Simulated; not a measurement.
## Lu, simple cubic: geometry optimisation

The calculation used an electronic-structure code, DFT, LDA (PW92), plane waves (420 eV) with PAW, scalar-relativistic. (PAW data from PBE, frozen cores regenerated.)

k-point mesh 10×10×10, Fermi-Dirac smearing 0.1 eV, no spin polarisation. Cell and atoms relax.

Starting structure:

```cif
data_structure
_symmetry_space_group_name_H-M 'P 1'
_symmetry_Int_Tables_number 1
_cell_length_a 3.1700
_cell_length_b 3.1700
_cell_length_c 3.1700
_cell_angle_alpha 90.000
_cell_angle_beta 90.000
_cell_angle_gamma 90.000
_cell_volume 31.86
loop_
_atom_site_label
_atom_site_type_symbol
_atom_site_fract_x
_atom_site_fract_y
_atom_site_fract_z
_atom_site_occupancy
Lu1 Lu 0.00000 0.00000 0.00000 1
```

Task: What cell does the relaxation end in?

Result: Pm-3m with a = 3.051 Å; 28.40 Å³ per atom against 31.86 at the start (-10.8 %).

Task: How much energy does the relaxation gain?

Result: 39.1 meV per atom.

Path of the relaxation (the plane waves are chosen anew near the end, which can shift the energy a little):

```tsv
step	E − E(final) (meV/atom)	V (Å³/atom)	P (GPa)	max force (eV/Å)
0	39.05	31.856	-3.27	0.000
1	1.82	29.159	-0.90	0.000
2	-0.50	28.255	0.18	0.000
3	-0.55	28.401	-0.01	0.000
4	0.00	28.401	-0.03	0.000
```

Run time: the run behind this took 5 s (wall time) on 2 threads (processor not recorded). The program was a development build.
